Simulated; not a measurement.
**Slab of bcc W (110), 5 layers**

The slab is cut from the bcc crystal, the stable phase, as relaxed on PAW files (15.91 Å³/atom), with 16 Å of vacuum and a dipole correction:

```xyz
5
Lattice="2.7441 0.0000 0.0000 -0.9147 2.5872 0.0000 0.0000 0.0000 24.9623" Properties=species:S:1:pos:R:3 pbc="T T T"
W     0.0000    0.0000    8.0000
W     0.9147    1.2936   10.2406
W     0.0000    0.0000   12.4811
W     0.9147    1.2936   14.7217
W     0.0000    0.0000   16.9623
```

Level of theory: DFT with r²SCAN, scalar-relativistic, in the program; a Γ-centred 13×13×1 k mesh, Fermi–Dirac smearing of 0.05 eV, no spin polarisation. LAPW: all electrons, basis error target 1 meV/atom; PAW: frozen-core files, cutoff 500 eV.

The bulk energy comes from a cell in the slab's orientation on a 13×13×8 mesh. The surface energy is (E(slab) − N·E(bulk))/2A at zero smearing, the mean of both faces; thin slabs carry quantum-size effects.

Spin–orbit coupling is left out, which matters for the heavy atoms. The PAW files were made under PBE. The cell is 1×1, so reconstructions are forbidden, and in slabs of four or five layers the relaxations can be far larger than at a real surface.

As cut, the LAPW slab lies 3.229 eV above 5 atoms of bulk. What surface energy is that?

Over two faces of 7.10 Å² it is 227.4 meV/Å², and times 16.02 J/m² per eV/Å² that gives γ = 3.644 J/m².

```
method  γ as cut (J/m²)  γ relaxed (J/m²)  Φ as cut (eV)  Φ relaxed (eV)
  LAPW            3.644             3.576           4.96            4.85
   PAW            3.645             3.577           4.96            4.85
```

How do the spacings between the planes relax?

From the bottom face up: d12 -3.7 % of 2.241 Å, d23 +0.3 % of 2.241 Å, d34 +0.3 % of 2.241 Å, d45 -3.7 % of 2.241 Å.

A field of 0.2 V/Å is applied along the normal, atoms held. What follows?

LAPW finds an induced dipole of 0.1003 e·Å a cell (PAW 0.1004), that is 12.78 Å for 4πα over the area, against 8.81 Å between the outer atoms.

What changes if the images along the normal are cut off in place of the dipole correction?

LAPW then gives: no gap, work function 4.85 eV; PAW: no gap, work function 4.85 eV.

A 4f core hole is made on one atom of each kind in every 1×1 cell (PAW hole dataset, neutral cell, valence without spin). What does it cost by layer?

layer 1 32.64 eV, layer 2 33.00 eV, layer 3 32.95 eV. Shifts between layers mean more than the absolute values, and a whole layer of holes screens otherwise than one hole.

Timing: 11 timed runs behind this (inputs of 2 to 5 atoms) took 3.8 s to 6.2 min of wall time each (median 68 s), on 2 threads of Intel Xeon 6975P-C (Granite Rapids). Launch command: `dft run input.yaml --threads 2 --pin off --max-ram 4096MiB --backend cpu --events-out ev --progress --plain --runs-dir out`. The hosts were shared, so the times are rough. The program was a development build.
